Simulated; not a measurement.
Theory: DFT PBE, scalar-relativistic, plane waves, PAW. Settings: cutoff 420 eV, Γ-centred meshes spaced at most about 0.3 Å⁻¹, and about 0.25 Å⁻¹ or finer for metals (2π included), Gaussian smearing. No spin polarisation.

All energies are static (0 K, no zero-point motion).

Two relaxed structures of Cd2TeSe5:

A.

```
Cd Te Se
1.0
     4.39550    0.00000    0.00000
     0.00000    4.60421    0.00000
     0.00000    0.00000   14.38844
Cd Te Se
2 1 5
Direct
  0.00000 0.00000 0.01182
  0.50000 0.50000 0.00524
  0.00000 0.00000 0.36916
  0.00000 0.50000 0.11845
  0.50000 0.00000 0.90045
  0.50000 0.00000 0.46501
  0.50000 0.50000 0.62772
  0.00000 0.50000 0.70216
```

B.

```
Cd Te Se
1.0
    -3.85025    3.85025    3.48244
     3.85025   -3.85025    3.48244
     3.85025    3.85025   -3.48244
Cd Te Se
2 1 5
Direct
  0.25000 0.75000 0.50000
  0.75000 0.25000 0.50000
  0.00000 0.00000 0.00000
  0.19685 0.68671 0.88355
  0.68671 0.80315 0.48986
  0.31329 0.19685 0.51014
  0.80315 0.31329 0.11645
  0.50000 0.50000 0.00000
```

Question: Which is lower in energy, and by how much?

Answer: B is lower, by 93 meV/atom. A has space group Pmm2 (No. 25), 36.4 Å³/atom and a gap of 0.23 eV on its mesh; B has space group I4/m (No. 87), 25.8 Å³/atom and no gap. Counting Se atoms around Cd and Te (those within 1.25 times the shortest such distance or 1.15 times the sum of covalent radii; a plus sign parts nearer from farther groups), A has Cd 4, Te 2 and B has Cd 4, Te 4+2. A holds Se–Se chains (shortest 2.44 Å); in B the shortest Se–Se distance is 2.74 Å, near bonding range too. In A, Cd on its first site has 4 Se at 2.72–2.77 Å and 4 Cd at 3.18 Å; Te is surrounded by 2 Se at 2.59 Å; Se on its first site has 4 Cd at 2.74–2.77 Å; 5 more sites not described. In B, Cd has 4 Se at 2.72 Å; Te is surrounded by 4 Se at 2.85 Å and 2 Se at 3.48 Å; Se on a site of symmetry m is surrounded by 2 Cd at 2.72 Å, 1 Se at 2.74 Å and 1 Te at 2.85 Å; 1 more site not described. Both come from invented guesses.

No dispersion correction is applied, so the spacing and binding between layers, chains or molecules are poorly described (Pmm2), and this can change margins and order among such cells. These runs have no spin–orbit coupling, which can matter for Te. Kohn–Sham gaps at this level usually fall short of measured ones. The missing spin–orbit coupling can work the other way here. Cells relaxed within their symmetry can be saddle points.
